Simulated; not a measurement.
# Si2Ni (fluorite type): the cost of one run

Program: an electronic-structure code. Level of theory: DFT r²SCAN, with the methods named in each step. These are calculated values, not measurements.

## (1) The system as given

It takes space group Fm-3m (No. 225, cubic). Conventional cell: a = 5.386 Å, b = 5.386 Å, c = 5.386 Å, α = 90.00°, β = 90.00°, γ = 90.00°. Ni (site symmetry m-3m) is surrounded by 8 Si at 2.33 Å. Si (site symmetry -43m) has 4 Ni at 2.33 Å in its first shell of neighbours.

Coordinates:

```xyz
3
Lattice="0.0000 2.6929 2.6929 2.6929 0.0000 2.6929 2.6929 2.6929 0.0000" Properties=species:S:1:pos:R:3 pbc="T T T"
Ni    0.0000    0.0000    0.0000
Si    1.3464    1.3464    1.3464
Si    4.0393    4.0393    4.0393
```

Whether this phase is the stable one at these pressures isn't tested.

Atoms are numbered in the order of the input: Ni1, Si2, Si3.

## (2) The reference volume, LAPW

File input.yaml:

```yaml
crystal:
  lattice:
    - [0.0, 2.6928721534, 2.6928721534]
    - [2.6928721534, 0.0, 2.6928721534]
    - [2.6928721534, 2.6928721534, 0.0]
  atoms:
    - { symbol: Ni, position: [0.0, 0.0, 0.0] }
    - { symbol: Si, position: [0.25, 0.25, 0.25] }
    - { symbol: Si, position: [0.75, 0.75, 0.75] }
kpoints:
  mp_grid: { grid: [11, 11, 11] }
  band_path:
    path:
      - [0.0, 0.0, 0.0]
      - [0.5, 0.0, 0.5]
      - [0.625, 0.25, 0.625]
      - [0.375, 0.375, 0.75]
      - [0.0, 0.0, 0.0]
      - [0.5, 0.5, 0.5]
      - [0.5, 0.25, 0.75]
      - [0.5, 0.0, 0.5]
    npoints: 14
scf:
  occupations: { method: fermi_dirac, width: 0.1 }
hamiltonian:
  xc: r2scan
  pseudopotentials: { kind: all_electron, lapw: { basis_error: 0.001 } }
output:
  forces: true
  stress: true
  eigenvalues: true
  populations: true
  dos: { projected: true, de: 0.2, e_range: [-14, 8] }
```

Run with:

```console
$ dft run input.yaml --threads 1 --pin off --max-ram 3072MiB --backend cpu --events-out ev --progress --plain --runs-dir out
```

Q: Estimate wall time and peak memory on 1 thread of Intel Xeon at 2.50GHz (Skylake/Cascade Lake), shared host.

About 82 s, with a peak of 0.53 GiB.
